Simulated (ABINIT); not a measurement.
NbW in ABINIT: convergence with pawecutdg

The system is NbW.

```
CELL_PARAMETERS angstrom
0.00000 2.67934 2.67934
2.67934 0.00000 2.67934
2.67934 2.67934 0.00000
ATOMIC_POSITIONS crystal
Nb 0.00000 0.00000 0.00000
W 0.50000 0.50000 0.50000
```

The cell was built by a generator and needn't be a form met in nature.

| Quantity | Value |
| --- | --- |
| Program | ABINIT 10.8.3 (patched build) |
| Task | single point |
| Functional | PBE |
| Potentials or basis | JTH PAW PBE v2.0 |
| Cutoff | 435 eV |
| k mesh | 9 × 9 × 9 |
| Occupations | methfessel-paxton, width 0.1 eV |
| Spin | no spin polarisation |

These are the settings of the first run; the series varies pawecutdg, with any setting tied to it.

Hardware: 1 thread of Arm Neoverse V1, on a shared host.

```tsv
pawecutdg	energy less the tightest run (meV/atom)	pressure (GPa)	SCF cycles	CPU time (s)	peak memory (GiB)
16.5	-2.19	-0.81	12	21	0.1
19.2	-1.34	-0.55	12	21	0.1
24	-0.04	-0.80	12	21	0.1
28.8	-0.13	-0.66	13	23	0.11
35.2	-0.33	-0.74	13	23	0.11
43.2	0.09	-0.73	13	23	0.12
52.8	0.00	-0.71	13	23	0.12
```

Against the tightest run, the energy stays within 1 meV/atom from 24 on; the pressure stays within 0.1 GPa from 24 on. The tightest run that finished is the yardstick and may itself not be fully converged.

The run has no spin-orbit coupling, so splittings on W are missing.
